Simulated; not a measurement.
# Al started on a Cd site in wurtzite CdS, 96 atoms, charge +1

All numbers come from an electronic-structure code (PAW, plane waves, no spin–orbit coupling) at the single k point (¼, ¼, ¼) without its symmetry partners. The atoms were relaxed with PBEsol in a fixed cell; other functionals are single points on those atoms unless said otherwise. The valence top and gap of the host come from its small cell on a dense mesh, with the band extrema sought between the mesh points, lined up by the mean potential, PBEsol gap 1.09 eV, HSE06 gap 2.26 eV. The charge correction uses an assumed dielectric constant of 9.0.

Cell: a = 12.371 Å, b = 14.284 Å, c = 13.421 Å, α = 90.00°, β = 90.00°, γ = 90.00°.

Nearest atoms after relaxation, from the placed atom (for vacancies from the middle of the vacant sites): S at 2.30 Å, S at 2.30 Å, S at 2.30 Å, S at 2.30 Å.

Chemical potentials μ are those of reference phases of the elements at zero temperature by the same functional (the usual solids, diamond for C, grey Sn, and the molecules H2, N2, O2, F2, Cl2, Br2 and S8).

| functional | E(defect) − E(host) − Σ nμ + q·E_VBM (eV) | monopole (eV) | alignment (eV) | formation energy at E_F = VBM (eV) | moment (μB) | wall time, shared host |
| --- | --- | --- | --- | --- | --- | --- |
| PBEsol | -2.01 | 0.17 | -0.07 | -1.91 | 0 (no spin) | 14 s on NVIDIA GB300 (relaxation) |
| HSE06 | -2.78 | 0.17 | -0.07 | -2.68 | 0 (no spin) | 2.5 min on NVIDIA GB300 |

HSE06 one-electron levels near the gap (the ten most localised at most), from the host's valence top, not corrected for the charge's images:

```tsv
level (eV)	spin	filling	atoms sharing it	element of the atom with most weight
-0.21	both	2.00	58.8	spread
-0.13	both	2.00	58.8	spread
```

All elements are taken at their own reference at once; growth conditions shift these energies, within the limits that competing phases set.

One k point and a cell of this size can leave errors of several tenths of an eV in such numbers.
